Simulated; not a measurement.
Computed with DFT PBE, scalar-relativistic, plane waves, PAW. Settings: cutoff 420 eV, Γ-centred meshes spaced at most about 0.3 Å⁻¹ (2π included), Gaussian smearing. No spin polarisation.

Energies over the elements count from the elements' standard structures at the same level (O₂ as a molecule), with no fitted energy shifts.

Temperature and zero-point effects are left out. Only the structures computed here compete, so a lower one can exist. Kohn–Sham gaps at this level usually fall short of measured ones.

A search for Zr2TiO6 gave 6 distinct relaxed structures. Coordination counts O atoms around Ti and Zr (those within 1.25 times the shortest such distance or 1.15 times the sum of covalent radii, 1.27 where that leaves under three; a plus sign parts nearer from farther groups). Cells relaxed within their symmetry can be saddle points.

Problem. Which structure of Zr2TiO6 came out lowest?

Solution. The one with space group C2 (No. 5), reached from: a relaxed cell, shaken at random and relaxed again. It has a = 14.923 Å, b = 3.240 Å, c = 4.914 Å, β = 92.7°, 13.2 Å³/atom, a gap of 3.24 eV on the mesh. Around Zr lie 6 O at 2.08–2.14 Å, 4 Zr at 3.24–3.30 Å, 1 O at 3.49 Å, 3 Ti at 3.56–3.83 Å, 1 O at 3.62 Å and 1 O at 3.83 Å; Ti is surrounded by 2 O at 1.83 Å, 2 O at 1.95 Å, 2 O at 2.36 Å, 2 Ti at 3.24 Å, 2 O at 3.50 Å, 6 Zr at 3.56–3.83 Å and 2 O at 3.72 Å; O on its first site has 1 Ti at 1.83 Å, 1 Zr at 2.10 Å and 1 Ti at 2.36 Å; O on its second site is surrounded by 3 Zr at 2.08–2.13 Å; 1 more site not described. Its energy over the elements is −3.198 eV/atom. It lies below the elements, which doesn't yet make it stable against other compounds or structures. An observed structure of this formula, if there is one, may be missing.

```cif
data_structure
_symmetry_space_group_name_H-M 'C2'
_symmetry_Int_Tables_number 5
_cell_length_a 14.9228
_cell_length_b 3.2401
_cell_length_c 4.9135
_cell_angle_alpha 90.000
_cell_angle_beta 92.707
_cell_angle_gamma 90.000
_cell_volume 237.31
loop_
_atom_site_label
_atom_site_type_symbol
_atom_site_symmetry_multiplicity
_atom_site_Wyckoff_symbol
_atom_site_fract_x
_atom_site_fract_y
_atom_site_fract_z
_atom_site_occupancy
Zr1 Zr 4 c 0.34605 0.00703 0.49318 1
Ti1 Ti 2 a 0.00000 0.91222 0.00000 1
O1 O 4 c 0.43979 0.01787 0.18693 1
O2 O 4 c 0.27829 0.50951 0.31026 1
O3 O 4 c 0.09320 0.00952 0.28547 1
```

Problem. How much higher is the I4/mmm structure with 10.6 Å³/atom and coordination Zr 8, Ti 8 (reached from: Zr and Ti ordered on fluorite sites)?

Solution. 85 meV/atom. Its gap on the mesh is 1.45 eV.

Problem. How much higher is the C2 structure with 10.7 Å³/atom and coordination Zr 8, Ti 6+2 (reached from: a relaxed cell, shaken at random and relaxed again)?

Solution. 58 meV/atom. Its gap on the mesh is 2.14 eV.

Some candidate types were left out of the draw beforehand, so a known form may be missing.
